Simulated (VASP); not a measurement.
# Ag (Fd-3m) in VASP: electric field gradients with PBE

Aim: the electric field gradients of Ag with PBE.

Program: VASP 6.6.1. These are calculated values, not measurements. Logs are shortened: lines on timing, memory, paths and dates and some standing lists are left out, and cuts for length are marked.

### Step 1. The crystal as given

It takes space group Fd-3m (No. 227, cubic). Conventional cell: a = 6.217 Å, b = 6.217 Å, c = 6.217 Å, α = 90.00°, β = 90.00°, γ = 90.00°. Ag (site symmetry -43m) is surrounded by 4 Ag at 2.69 Å.

This isn't the form of Ag at room conditions, which is fcc.

### Step 2. Electric field gradients, PBE

Contents of INCAR:

```
SYSTEM = Ag
PREC     = Accurate       ! precision mode
ENCUT    = 520            ! plane-wave cutoff, eV
EDIFF    = 1E-8           ! SCF threshold, eV
ISMEAR   = -1             ! smearing method
SIGMA    = 0.05           ! smearing width, eV
LREAL    = .FALSE.        ! projectors in reciprocal space
LASPH    = .TRUE.         ! aspherical terms in the spheres
NELM     = 100            ! most SCF steps
ALGO     = Normal         ! electronic algorithm
ISIF     = 2              ! what is computed and relaxed
LWAVE    = .FALSE.        ! write WAVECAR
LCHARG   = .FALSE.        ! write CHGCAR
GGA      = PE             ! functional
LEFG     = .TRUE.       
NBANDS   = 18             ! bands
```

Contents of KPOINTS:

```
regular mesh
0
G
  11 11 11
  0 0 0
```

Contents of POSCAR:

```
Ag
1.0
    0.0000000000      3.1083587222      3.1083587222
    3.1083587222      0.0000000000      3.1083587222
    3.1083587222      3.1083587222      0.0000000000
Ag
2
Direct
    0.0000000000      0.0000000000      0.0000000000
    0.2500000000      0.2500000000      0.2500000000
```

Potentials or basis: VASP PAW PBE potentials, release 64 (Ag).

Run with:

```console
cat potpaw_PBE.64/Ag/POTCAR > POTCAR
mpirun -np 1 vasp_std > vasp.out
```

OUTCAR:

```text
SYSTEM = Ag
   PREC = Accurate
   ENCUT = 520
   EDIFF = 1E-8
   ISMEAR = -1
   LREAL = .FALSE.
   LASPH = .TRUE.
   NELM = 100
   ISIF = 2
   GGA = PE

 ion  position               nearest neighbor table
   1  0.000  0.000  0.000-   2 2.69   2 2.69   2 2.69   2 2.69
   2  0.250  0.250  0.250-   1 2.69   1 2.69   1 2.69   1 2.69

  LATTYP: Found a face centered cubic cell.
 ALAT       =     6.2167174444

  Lattice vectors:

 A1 = (   0.0000000000,   3.1083587222,   3.1083587222)
 A2 = (   3.1083587222,   0.0000000000,   3.1083587222)
 A3 = (   3.1083587222,   3.1083587222,   0.0000000000)

Analysis of symmetry for initial positions (statically):
=====================================================================
 Subroutine PRICEL returns:
 Original cell was already a primitive cell.

 Routine SETGRP: Setting up the symmetry group for a
 face centered cubic supercell.

 Subroutine GETGRP returns: Found 48 space group operations
 (whereof 24 operations were pure point group operations)
 out of a pool of 48 trial point group operations.

The static configuration has the point symmetry T_d .
 The point group associated with its full space group is O_h .

Analysis of symmetry for dynamics (positions and initial velocities):
=====================================================================
 Subroutine PRICEL returns:
 Original cell was already a primitive cell.

 Routine SETGRP: Setting up the symmetry group for a
 face centered cubic supercell.

 Subroutine GETGRP returns: Found 48 space group operations
 (whereof 24 operations were pure point group operations)
 out of a pool of 48 trial point group operations.

The dynamic configuration has the point symmetry T_d .
 The point group associated with its full space group is O_h .

 Subroutine INISYM returns: Found 48 space group operations
 (whereof 24 operations are pure point group operations),
 and found     1 'primitive' translations

----------------------------------------------------------------------------------------

                                     Primitive cell

  volume of cell :      60.0653

  direct lattice vectors                    reciprocal lattice vectors
[... 126 lines left out ...]

 Free energy of the ion-electron system (eV)
  ---------------------------------------------------
  ext. energy  EPLUGINS =         0.00000000
  ---------------------------------------------------
  free energy    TOTEN  =        -3.87845454 eV

  energy without entropy =       -3.87452405  energy(sigma->0) =       -3.87648930

 E-fermi :   2.6767     XC(G=0):  -8.8365

 val. band max:        2.5999184978   @ k =  -0.4545   0.1818   0.0000
 cond. band min:       2.7473250310   @ k =  -0.2727   0.4545   0.1818
 fundamental gap:      0.1474065332
 Fermi energy:         2.6766837344

 k-point     1 :       0.0000    0.0000    0.0000
  band No.  band energies     occupation
      1      -1.9997      2.00000
      2      -1.8225      2.00000
      3      -1.8225      2.00000
      4      -1.8225      2.00000
      5      -1.8208      2.00000
      6      -1.8208      2.00000
[... 481 lines left out ...]
      5      -1.4129      2.00000
      6      -1.3653      2.00000
[... 10 lines left out ...]
     17      13.0506      0.00000
     18      13.2611      0.00000

 [... further k-points ...]

------------------------ aborting loop because EDIFF is reached ----------------------------------------

  FORCE on cell =-STRESS in cart. coord.  units (eV):
  Direction    XX          YY          ZZ          XY          YZ          ZX
  --------------------------------------------------------------------------------------
  -------------------------------------------------------------------------------------
  Total       -0.0189096     -0.0189096     -0.0189096     -0.0000000      0.0000000     -0.0000000
  in kB       -0.5043925     -0.5043925     -0.5043925     -0.0000000      0.0000000     -0.0000000
  external PRESSURE =      -0.5043925 kB  Pullay stress =       0.0000000 kB

 VOLUME and BASIS-vectors are now :
 -----------------------------------------------------------------------------
  energy-cutoff  :      520.00
  volume of cell :       60.07
      direct lattice vectors                 reciprocal lattice vectors
     0.000000000  3.108358722  3.108358722    -0.160856595  0.160856595  0.160856595
     3.108358722  0.000000000  3.108358722     0.160856595 -0.160856595  0.160856595
     3.108358722  3.108358722  0.000000000     0.160856595  0.160856595 -0.160856595

 POSITION                                       TOTAL-FORCE (eV/Angst)
 -----------------------------------------------------------------------------------
      0.00000      0.00000      0.00000         0.000000      0.000000     -0.000000
      1.55418      1.55418      1.55418        -0.000000     -0.000000      0.000000
 -----------------------------------------------------------------------------------
    total drift:                                0.000000      0.000000      0.000000

  FREE ENERGIE OF THE ION-ELECTRON SYSTEM (eV)
  ---------------------------------------------------
  free  energy   TOTEN  =        -3.8784545359 eV

  energy  without entropy=       -3.8745240548  energy(sigma->0) =       -3.87648930

 Electric field gradients (V/A^2)
---------------------------------------------------------------------
 ion       V_xx      V_yy      V_zz      V_xy      V_xz      V_yz
---------------------------------------------------------------------
   1      -0.000    -0.000    -0.000     0.001     0.001     0.001
   2      -0.000    -0.000    -0.000     0.001     0.001     0.001
---------------------------------------------------------------------

 Electric field gradients after diagonalization (V/A^2)
 (convention: |V_zz| > |V_xx| > |V_yy|)
----------------------------------------------------------------------
 ion       V_xx      V_yy      V_zz     asymmetry (V_yy - V_xx)/ V_zz
----------------------------------------------------------------------
   1      -0.001    -0.001     0.002       0.000
   2      -0.001    -0.001     0.002       0.000
----------------------------------------------------------------------

           NMR quadrupolar parameters

 Cq : quadrupolar parameter    Cq=e*Q*V_zz/h
 eta: asymmetry parameters     (V_yy - V_xx)/ V_zz
 Q  : nuclear electric quadrupole moment in mb (millibarn)
----------------------------------------------------------------------
 ion       Cq(MHz)       eta       Q (mb)
----------------------------------------------------------------------
   1       0.000       0.000       1.000
   2       0.000       0.000       1.000
----------------------------------------------------------------------
```

OSZICAR:

```text
N       E                     dE             d eps       ncg     rms          rms(c)
DAV:   1     0.118795599405E+03    0.11880E+03   -0.10692E+04  2032   0.110E+03
DAV:   2    -0.210007253915E+01   -0.12090E+03   -0.11398E+03  2070   0.237E+02
DAV:   3    -0.406364128080E+01   -0.19636E+01   -0.19584E+01  2384   0.345E+01
DAV:   4    -0.407329964987E+01   -0.96584E-02   -0.96576E-02  2212   0.233E+00
DAV:   5    -0.407345471075E+01   -0.15506E-03   -0.15506E-03  2254   0.317E-01    0.409E+00
DAV:   6    -0.388423367068E+01    0.18922E+00   -0.67358E-01  2208   0.748E+00    0.302E+00
DAV:   7    -0.388025746943E+01    0.39762E-02   -0.61101E-03  2164   0.593E-01    0.173E+00
DAV:   8    -0.387842560173E+01    0.18319E-02   -0.93070E-04  2144   0.233E-01    0.244E-02
DAV:   9    -0.387844815781E+01   -0.22556E-04   -0.20685E-05  2394   0.335E-02    0.107E-02
DAV:  10    -0.387845464178E+01   -0.64840E-05   -0.51751E-06  2230   0.171E-02    0.704E-04
DAV:  11    -0.387845458829E+01    0.53492E-07   -0.38516E-08  2348   0.136E-03    0.408E-04
DAV:  12    -0.387845453922E+01    0.49072E-07   -0.12472E-08  1896   0.689E-04    0.627E-05
DAV:  13    -0.387845453585E+01    0.33642E-08   -0.33869E-10  1136   0.153E-04
   1 F= -.38784545E+01 E0= -.38764893E+01  d E =-.393048E-02
```

stdout:

```text
POSCAR found type information on POSCAR Ag
 POSCAR found :  1 types and       2 ions
 scaLAPACK will be used
 LDA part: xc-table for (Slater+PW92), standard interpolation
 POSCAR, INCAR and KPOINTS ok, starting setup
 FFT: planning ... GRIDC
 FFT: planning ... GRID_SOFT
 FFT: planning ... GRID
 WAVECAR not read
 entering main loop
ion   1

ion   2
```

Wall time 24 s (1 thread of Intel Xeon 6975P-C (Granite Rapids), shared host); peak memory 0.21 GiB.

What came out:

* Free energy: -3.8785 eV
* Pressure: -0.1 GPa
* Band gap on the k mesh: none (metal or under the smearing width)

Electric field gradients, principal values (V/Å²):
```tsv
atom	Vxx	Vyy	Vzz
1 Ag	-0.001	-0.001	0.002
2 Ag	-0.001	-0.001	0.002
```
